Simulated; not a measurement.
Crystal: MgSe.

```xyz
2
Lattice="4.4903 0.0000 0.0000 -2.2451 3.8887 0.0000 0.0000 0.0000 2.7588" Properties=species:S:1:pos:R:3 pbc="T T T"
Mg    0.0000    0.0000    0.0000
Se    2.2451    1.2962    1.3794
```

The cell was built by a generator and needn't be a form met in nature.

| Property | Result |
| --- | --- |
| Program | unnamed code |
| Task | relaxation of cell and atoms |
| Functional | PBEsol |
| Dispersion | D3(BJ) |
| Potentials or basis | built-in PAW |
| Cutoff | 420 eV (not typed: the program's choice for these potentials) |
| k mesh | 7 × 7 × 10 |
| Occupations | fermi-dirac, width 0.05 eV |
| Spin | no spin polarisation |

At the start: volume 24.09 Å³/atom.

Q: How do energy, volume and symmetry change on relaxing?

A: It ends after 11 steps and the volume is 20.33 Å³/atom (-15.6 %); space group P-6m2 (No. 187, to 0.05 Å).

Step by step:
| step | energy change (eV) | largest force (eV/Å) | volume (Å³) |
| --- | --- | --- | --- |
| 1 | 0.0000 | 0.0000 | 48.17 |
| 2 | -0.2887 | 0.0000 | 45.75 |
| 3 | -0.6371 | 0.0000 | 45.20 |
| 4 | -1.0709 | 0.0000 | 42.29 |
| 5 | -1.2972 | 0.0000 | 40.92 |
| 6 | -1.3462 | 0.0000 | 40.07 |
| 7 | -1.3476 | 0.0000 | 40.48 |
| 8 | -1.3476 | 0.0000 | 40.52 |
| 9 | -1.3546 | 0.0000 | 40.52 |
| 10 | -1.3549 | 0.0000 | 40.66 |
| 11 | -1.3550 | 0.0000 | 40.66 |

Final structure:
```
CELL_PARAMETERS angstrom
3.70520 0.00000 0.00000
-1.85260 3.20880 0.00000
0.00000 0.00000 3.41986
ATOMIC_POSITIONS crystal
Mg 0.00000 0.00000 0.00000
Se 0.66667 0.33333 0.50000
```

Caveat: the volume moved by over 15 %; the plane-wave basis is chosen anew once the cell has moved, so the energies of steps on either side of that aren't comparable; the PAW data sets come from PBE, with cores solved anew for the run's functional, which leaves a small shift of forces and pressure.

The PBEsol+D3(BJ) cell relaxation behind this (2 atoms in its input) needed 45 s of wall time on 2 threads of Arm Neoverse N1, with a peak memory of 0.36 GiB. The command was `dft run input.yaml --threads 2 --pin off --max-ram 5632MiB --backend cpu --events-out ev --progress --plain --runs-dir out`. The host was shared, so the time is rough. The program was a development build.
